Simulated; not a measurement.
hBN-structured YSb

Method: PBEsol, scalar-relativistic; no spin polarisation; PAW, 420 eV, Γ-centred 8×8×6 mesh, 0.05 eV Gaussian smearing. The datasets are the program's generated set soft_2.

```
Y Sb
1.0
     5.21576    0.00000    0.00000
    -2.60788    4.51698    0.00000
     0.00000    0.00000    6.04146
Y Sb
2 2
Direct
  0.33333 0.66667 0.25000
  0.66667 0.33333 0.75000
  0.33333 0.66667 0.75000
  0.66667 0.33333 0.25000
```

This is a trial structure; measured cells of the compound in the Crystallography Open Database are in space group Fm-3m (rock salt).

Cell and atoms are those of this level's equilibrium.

```yaml
Space_group: P6_3/mmc (No. 194)
Volume: 35.58 Å³/atom
Band_gap: zero (semimetal)
Density_of_states_at_the_Fermi_level: about 0.04 states/(eV·atom) (so small a value isn't resolved on this mesh)
Bulk_modulus_Birch–Murnaghan: 49 GPa
Pressure_derivative_B0′: 4.2
```

Estimate the formation energy from the elements (0 K, uncorrected) at this level of theory (PBEsol).

-0.91 eV/atom.

Formal charges Y³⁺, Sb³⁻ balance and leave closed shells on every ion, yet the run finds no gap: the anions' valence bands overlap the cations' empty bands by 0.8 eV on the mesh. A better functional would shrink the overlap, but with one this large it would likely leave a semimetal or metal.

No spin–orbit coupling, a notable omission for heavy elements.

Wall-clock times with 4 atoms in the input, where recorded: PBEsol fixed-volume relaxation (4 runs), 14 to 17 s each; PBEsol single point, 24 s. They ran on 4 threads (processor not recorded). Each time covers all that its run computed. The program was a development build.
